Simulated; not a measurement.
Relaxed sheet of NbTe$_{2}$ (a trial structure of the 1T type), cell area A = 11.188 Å²:

```
Nb Te
1.0
     3.59420    0.00000    0.00000
    -1.79710    3.11267    0.00000
     0.00000    0.00000   32.00000
Nb Te
1 2
Direct
  0.00000 0.00000 0.50000
  0.33333 0.66667 0.55864
  0.66667 0.33333 0.44136
```

These are results of DFT PBE+D3(BJ), scalar-relativistic, plane waves, PAW, not measurements. Cutoff 420 eV; k points 15×15×1 on the computed 3-atom cell (Γ-centred); Gaussian smearing, width 0.10 eV; no spin polarisation. The sheet is isolated along c (Coulomb cut-off).

Under biaxial strain, atoms relaxed, stress positive in compression; ΔE is the free energy at this smearing, of which the stress is the derivative:

```
strain (%)  σxx (N/m)  σyy (N/m)  ΔE (meV/cell) thickness (Å)
        -2      1.773      1.773          23.19          3.816
        +2     -1.358     -1.358          20.12          3.686
```

(1) Which in-plane elastic constants follow from the stresses?

(2) Do the energies agree?

(3) The unstrained thickness between the outer atoms is 3.753 Å. How does it respond?

Results:

(1) With εxx = εyy = ε the tension along x is (C11 + C12)ε. The central difference gives C11 + C12 = (1.773 − (-1.358))/0.04 = 78.3 N/m and C22 + C12 = 78.3 N/m. The layer modulus for a change of area, (C11 + C22 + 2C12)/4, is 39.1 N/m.

(2) The second difference [ΔE(−ε) + ΔE(+ε)]/(A·ε²) = (23.19 + 20.12) meV/(11.188 Å² × 0.0004) × 16.02 N/m per eV/Å² = 155.0 N/m should equal C11 + C22 + 2C12 = 156.6 N/m; they differ by 1.0 %, so the two routes agree. The stress in compression and in tension differ in size because of the third-order constants.

(3) d ln t/dε = (3.686 − 3.816)/(3.753 × 0.04) = -0.87: the sheet thins as it is stretched, as its bonds turn towards the plane.

Wall time of the runs with 3 atoms in the input, where recorded: PBE+D3(BJ) relaxation (5 runs), 59 to 80 s each; PBE+D3(BJ) cell relaxation, 86 s. They ran on one thread (processor not recorded). Each time covers all that its run computed. The program was a development build.
